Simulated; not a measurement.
The system is PtS.

```
CELL_PARAMETERS angstrom
3.52876 0.00000 0.00000
-1.76438 3.05600 0.00000
0.00000 0.00000 3.44390
ATOMIC_POSITIONS crystal
Pt 0.00000 0.00000 0.00000
S 0.66667 0.33333 0.50000
```

The cell comes from a database or a generator and needn't be the stable form of this composition.

* Program: an electronic-structure code
* Task: single point
* Functional: PBE
* Potentials or basis: all-electron LAPW, scalar-relativistic
* Cutoff: 221 eV (chosen from the basis error)
* Basis error allowed: 0.001 eV/atom
* k mesh: 9 × 9 × 8
* Occupations: fermi-dirac, width 0.05 eV
* Spin: no spin polarisation

On this cell: pressure -11.7 GPa; largest force under 0.003 eV/Å; band gap on the k mesh none (metal or under the smearing width).

The same run follows on a disturbed copy (atoms moved at random, drawn with an rms of 0.05 Å):

```xyz
2
Lattice="3.5288 0.0000 0.0000 -1.7644 3.0560 0.0000 0.0000 0.0000 3.4439" Properties=species:S:1:pos:R:3 pbc="T T T"
Pt    0.0271    0.0113   -0.0529
S     1.7115    1.0052    1.7430
```

Question: What changes?

Answer: The energy (extrapolated to zero smearing) moves by -12.9 meV/atom; pressure -11.4 GPa; largest force 0.419 eV/Å; band gap on the k mesh none (metal or under the smearing width).

Forces in eV/Å, atoms in the order of the input:
```
Pt   0.341  0.123 -0.210
S   -0.341 -0.123  0.210
```

Stress tensor (GPa, compression positive):
```
-10.18  -1.55  -0.35
 -1.55  -9.46  -0.16
 -0.35  -0.16 -14.58
```

The energy falls, though the first cell shows no forces: that form is unstable against this distortion, unless noise or another electronic state is at work.

Of two timed runs behind this (PBE single point; inputs of 2 atoms), the shorter took 30 s of wall time and the longer 2.6 min, on one thread of Arm Neoverse V1. Launch command: `dft run input.yaml --threads 1 --pin off --max-ram 3072MiB --backend cpu --events-out ev --progress --plain --runs-dir out`. The hosts were shared with other jobs. The program was a development build.
